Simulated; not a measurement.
The guess for Si2Bi2Te was made by a generator: random cell by space group and Wyckoff sites (P-3m1, No. 164). Its size is a rough estimate.

```
Si Bi Te
1.0
     5.21647    0.00000    0.00000
    -2.60823    4.51759    0.00000
     0.00000    0.00000    6.21905
Si Bi Te
2 2 1
Direct
  0.00000 0.00000 0.30565
  0.00000 0.00000 0.69435
  0.33333 0.66667 0.87342
  0.66667 0.33333 0.12658
  0.00000 0.00000 0.00000
```

Level of theory: DFT PBE, scalar-relativistic, plane waves, PAW. Cutoff 420 eV, Gaussian smearing, Γ-centred meshes. Cell and atoms relax first on a coarse mesh and then on a finer one. In between, the cell is made exact in the group found at 0.06 Å. In metals the finer mesh still leaves noise of several meV/atom or more. The steps can't lower the symmetry of their start. No spin polarisation.

A guess keeps its type if space group and coordination stay and the shape of the cell changes little (axis ratios within about 15 %, angles within 6°); the volume may change.

Q: Does it keep its structure type, or change into something else?

A: It doesn't keep its type. The symmetry stays P-3m1 (No. 164). The volume per atom grows by 3.5 %, from 29.3 to 30.3 Å³. The shortest distance goes from 1.90 Å (Si–Te) to 2.29 Å (Si–Si). The ratio c/a of the conventional cell changes by a factor of 1.93. Counting neighbours within 15 % of an atom's shortest distance, the start has Bi 9, Si 1, Te 2 and the end Bi 3, Si 1, Te 8. In detail, at the end around Si lie 1 Si at 2.29 Å, 3 Bi at 2.81 Å and 1 Te at 3.73 Å; Bi has 3 Si at 2.81 Å and 3 Te at 3.40 Å; Te has 6 Bi at 3.40 Å, 2 Si at 3.73 Å and 6 Te at 4.24 Å.

```cif
data_structure
_symmetry_space_group_name_H-M 'P 1'
_symmetry_Int_Tables_number 1
_cell_length_a 4.2364
_cell_length_b 4.2364
_cell_length_c 9.7626
_cell_angle_alpha 90.000
_cell_angle_beta 90.000
_cell_angle_gamma 120.000
_cell_volume 151.74
loop_
_atom_site_label
_atom_site_type_symbol
_atom_site_fract_x
_atom_site_fract_y
_atom_site_fract_z
_atom_site_occupancy
Si1 Si 0.00000 0.00000 0.38257 1
Si2 Si 0.00000 0.00000 0.61743 1
Bi1 Bi 0.33333 0.66667 0.75854 1
Bi2 Bi 0.66667 0.33333 0.24146 1
Te1 Te 0.00000 0.00000 0.00000 1
```

The last run used a 12×12×4 mesh (in the run's order of axes) for its 5-atom cell and Gaussian smearing of 0.10 eV. These runs have no spin–orbit coupling, which can matter for Bi and Te. A structure relaxed within its symmetry needn't be a true minimum. Another cell of Si2Bi2Te relaxed alike, in P-3m1, lies 125 meV/atom lower, so this cell isn't the stable form at this level.

Wall-clock times with 5 atoms in the input, where recorded: PBE single point, 16 s; PBE cell relaxation (3 runs), 3.5 to 6.4 min each. They ran on one thread of Intel Xeon at 2.5 GHz (Skylake/Cascade Lake). Launch command: `dft run input.yaml --threads 1 --pin off --max-ram 2560MiB --backend cpu --events-out ev --progress --plain --runs-dir out`. This isn't a like-for-like benchmark. The hosts were shared, so the times are rough. The program was a development build.
